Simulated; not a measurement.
A sheet of WSO under strain

A free-standing layer, 3 atoms in a cell of 3.030 × 3.030 Å at 120° (1T type), 2.77 Å between its outer nuclei, built from a prototype, its stability not tested in these runs. The program: PBE+D3(BJ), PAW, 420 eV, 18×18×1 mesh. It is strained by x per cent equally along both axes, atoms relaxed; y is the tensile stress along x per length. The small cell can't ripple, as a free sheet would under compression.

| x (%) | y (N/m) | vacuum level over E_F (eV) |
| --- | --- | --- |
| -4.0 | -5.35 | 6.17 |
| -2.0 | -2.57 | 5.97 |
| 0.0 | -0.01 | 5.76 |
| 2.0 | ? | ? |
| 4.0 | 4.57 | 5.38 |
| 7.0 | 7.54 | 5.23 |

Q: Fit y = c1 x + c2 x² to the other rows, give the stiffness, and predict the missing row.

A: Least squares on the rows shown. y = 1.241 x − 0.02360 x². The stiffness C11 + C12 is 100 c1 = 124 N/m, and the parabola would peak at x = 26 %, far outside the rows, so that is no strength. At x = 2.0 the fit asked for gives 2.39 N/m. The run gave 2.32 N/m, so the fit is 0.07 N/m too high, a small miss on the scale of the series.

In the withheld run the vacuum level lies 5.50 eV over E_F. Spin–orbit coupling is left out, which can shift energies with elements as heavy as these.

Wall times with 3 atoms in the input, where recorded: PBE+D3(BJ) relaxation (5 runs), 74 s to 2.5 min each; PBE+D3(BJ) cell relaxation, 1.9 min. They ran on one thread (processor not recorded). Each time covers all that its run computed. The program was a development build.
